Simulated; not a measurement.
Input and command of a calculation (plane waves; scalar-relativistic PAW potentials unless the input names others):

```yaml
crystal:
  lattice:
    - [2.8379063694, 0.0, 0.0]
    - [0.0, 2.8379063694, 0.0]
    - [0.0, 0.0, 2.8379063694]
  atoms:
    - { symbol: Si, position: [0.0, 0.0, 0.0], spin: 2.0 }
    - { symbol: Ni, position: [0.5, 0.5, 0.5] }
basis:
  ecutwfc: 420
kpoints:
  mp_grid: { grid: [20, 20, 20] }
hamiltonian:
  xc: pbe
scf:
  occupations: { method: gaussian, width: 0.1 }
  max_iter: 75
output:
  forces: true
  eigenvalues: true
  stress: true
```

```bash
dft run input.yaml --threads 1 --pin off --max-ram 2560MiB --backend cpu --events-out ev --progress --plain --runs-dir out
```

Question: What will the program do with this input?

Answer: The program refuses it, because of a moment without spin polarisation (crystal.atoms[0].spin: not typed → 2.0). Without that key it is accepted.

Abridged log:
```
Error: inconsistent input (magnetization.spin_polarized): false but per-atom `spin:`, `per_species`, `initial_magnetization`, `magnetic_field`, or `spin_locking` is set
```